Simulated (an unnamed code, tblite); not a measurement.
ZnCdTe$_{2}$: GFN2-xTB, run from Python

These are simulated results from tblite 0.8.0, not measurements. The cell was built from a prototype and was relaxed with r2SCAN in plane waves (unnamed code). It may be hypothetical. All runs are without spin polarisation.

The symmetry is P3m1 (No. 156, trigonal); conventional cell a = 4.461 Å, c = 7.392 Å, 31.86 Å³ an atom. Zn is surrounded by 4 Te at 2.65–2.70 Å; Cd is surrounded by 4 Te at 2.80–2.83 Å; Te is surrounded by 1 Zn at 2.65 Å and 3 Cd at 2.80 Å; Te is surrounded by 3 Zn at 2.70 Å and 1 Cd at 2.83 Å.

tblite solves periodic systems at the zone centre alone, so the script builds a cluster of 3×3×2 conventional cells (72 atoms), which folds in a coarse mesh of k points.

run.py reads:

```python
import json
from ase import Atoms
from ase.build import make_supercell
from ase.units import Bohr, GPa, Hartree
from tblite.interface import Calculator

atoms = Atoms(['Zn', 'Cd', 'Te', 'Te'],
              cell=[[4.461484, -0.0, -0.0], [-2.230742, 3.863759, -0.0], [-0.0, -0.0, 7.392071]],
              scaled_positions=[[0.333333, 0.666667, -0.001118], [0.666667, 0.333333, 0.50556], [0.333333, 0.666667, 0.357548], [0.666667, 0.333333, 0.88801]],
              pbc=True)
cluster = make_supercell(atoms, [[3, 0, 0], [0, 3, 0], [0, 0, 2]])
calc = Calculator('GFN2-xTB', cluster.numbers, cluster.positions / Bohr, lattice=cluster.cell[:] / Bohr, periodic=cluster.pbc)
calc.set('temperature', 0.02 / Hartree)
calc.set('max-iter', 150)
res = calc.singlepoint()
levels = res.get('orbital-energies') * Hartree
nv = round(res.get('orbital-occupations').sum() / 2)
cells = len(cluster) // len(atoms)
out = {'energy_per_cell': res.get('energy') * Hartree / cells, 'homo': levels[nv - 1], 'lumo': levels[nv],
       'stress': (-res.get('virial') * Hartree / cluster.get_volume() / GPa).tolist(), 'charges': res.get('charges')[:len(atoms)].tolist(), 'electrons': 2 * nv / cells}
json.dump(out, open('results.json', 'w'))
for key, value in out.items():
    print(key, value)
```

Command: `python run.py`.

The log:

```
------------------------------------------------------------
  cycle        total energy    energy error   density error
------------------------------------------------------------
      1     -121.7165697550  -1.2204474E+02   6.8231121E-01
      2     -105.8123881365   1.5904182E+01   7.1191902E-01
      3     -127.6475935841  -2.1835205E+01   4.5388099E-01
      4     -134.4983703189  -6.8507767E+00   1.6003678E-01
      5     -135.9100051121  -1.4116348E+00   9.6506534E-02
      6     -135.0278363991   8.8216871E-01   1.1160907E-01
      7     -135.9948172243  -9.6698083E-01   4.9255247E-02
      8     -136.0109432575  -1.6126033E-02   2.9882440E-02
      9     -136.0085037536   2.4395039E-03   2.8319165E-02
     10     -135.9474065489   6.1097205E-02   3.7988614E-02
     11     -136.0133524147  -6.5945866E-02   1.2895085E-02
     12     -136.0192185187  -5.8661040E-03   3.4480595E-03
     13     -136.0198062799  -5.8776119E-04   1.4916315E-03
     14     -136.0198679454  -6.1665549E-05   8.7088227E-04
     15     -136.0198860601  -1.8114717E-05   8.4874424E-05
     16     -136.0198862065  -1.4635876E-07   6.6809211E-05
     17     -136.0198865169  -3.1039318E-07   4.0679256E-05
     18     -136.0198865176  -6.8698114E-10   2.6688259E-05
     19     -136.0198865160   1.5607782E-09   2.3372626E-05
     20     -136.0198864862   2.9803516E-08   2.9244420E-05
     21     -136.0198864795   6.7428232E-09   2.7970342E-05
     22     -136.0198865117  -3.2240280E-08   1.6877643E-05
------------------------------------------------------------

energy_per_cell -205.62720215892358
homo -9.334728198601262
lumo -7.133220850417116
stress [[3.8202901152637407, 3.061028335819097e-05, 1.7165489020256393e-05], [3.061028335809351e-05, 3.820318854610727, -8.69736813597606e-06], [1.7165489020307517e-05, -8.697368135961273e-06, 2.0505946463877396]]
charges [0.11527567713550735, 0.0004664520333592659, -0.07434458826124105, -0.041399682564973506]
electrons 16.0
```

The cycle table is in hartree for the whole cluster, and the lines after it are in eV (the energy for one cell). The printed stress is in GPa and positive in compression, and the pressure is its mean diagonal.

GFN2-xTB gives a gap of 2.20 eV. On the same cell, plane-wave PBE (unnamed code, 6×6×4 k points and the special points) gives a gap of 0.72 eV and r2SCAN a gap of 1.23 eV; on shared hosts these took about 12 and 23 core-seconds on the 4-atom cell. Spin-orbit coupling, left out in all these runs, can cut or reorder the gap by tenths of an eV, up to about 1 eV with Pb or Bi. xTB was fitted to molecules, so gaps, charges and pressures of solids can be far off, and the gap also depends on the size of the cluster.

The same script was run on cells scaled at fixed shape and fractional coordinates:

```json
{"volume (Å³/atom)": "28.03", "energy (meV/atom)": "171.8", "pressure (GPa, positive in compression)": "12.14", "gap (eV)": "4.34"}
{"volume (Å³/atom)": "29.94", "energy (meV/atom)": "59.4", "pressure (GPa, positive in compression)": "6.93", "gap (eV)": "3.11"}
{"volume (Å³/atom)": "31.86", "energy (meV/atom)": "0.0", "pressure (GPa, positive in compression)": "3.23", "gap (eV)": "2.20"}
{"volume (Å³/atom)": "33.77", "energy (meV/atom)": "-21.2", "pressure (GPa, positive in compression)": "0.49", "gap (eV)": "1.52"}
{"volume (Å³/atom)": "35.68", "energy (meV/atom)": "-15.1", "pressure (GPa, positive in compression)": "-1.50", "gap (eV)": "1.00"}
```

A Birch-Murnaghan fit puts the minimum at 34.21 Å³/atom, 7.4 % above the given cell, with a bulk modulus of 37.9 GPa at fixed shape.

xTB was fitted mostly to molecules, and a small cluster samples few k points, so gaps, pressures and kinks along a curve can be far from a solid's.

No spin-orbit coupling is included; it can move band edges with weight on the heavy atoms by tenths of an eV.
